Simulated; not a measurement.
YbNi2, a known structure type with other elements, at an estimated volume

```
Yb Ni
1.0
     0.00000    3.58374    3.58374
     3.58374    0.00000    3.58374
     3.58374    3.58374    0.00000
Yb Ni
2 4
Direct
  0.00000 0.00000 0.00000
  0.25000 0.25000 0.25000
  0.62500 0.62500 0.62500
  0.12500 0.62500 0.62500
  0.62500 0.62500 0.12500
  0.62500 0.12500 0.62500
```

Method: PBE, no spin polarisation; PAW, plane waves to 420 eV, 6×6×6 Γ-centred mesh, fermi-dirac occupations (width 0.1 eV), atoms fixed.

Task: What is the formation energy?

Result: -0.32 eV an atom against the elements' usual phases (free molecules for gases, crystals otherwise, with no correction for O₂ or N₂), so it is bound against them; other compounds may still compete. Relaxing would lower it.

Task: Is the cell too large or too small?

Result: The pressure is -1.0 GPa (compression positive), so with the atoms held at these fractions the cell would first shrink.

Task: Which element gives electrons and which takes them?

Result: Bader charges in e: Yb +1.18, Ni -0.59. In the mean Yb gives up most and Ni takes most.

Task: What happens at the Fermi level?

Result: It is a metal, with about 7 states/eV a cell as the mean within 0.25 eV of the Fermi level, mostly Ni d (62 %) and Yb f (19 %).

Origin: a known structure type with other elements, at an estimated volume, so it need not be a known compound. Caveats: no spin polarisation, so a magnetic state may lie lower; f levels without a U or exact exchange are poorly placed.

The run behind this (6 atoms in its input) took 33 s of wall time on one thread (processor not recorded). The program was a development build.
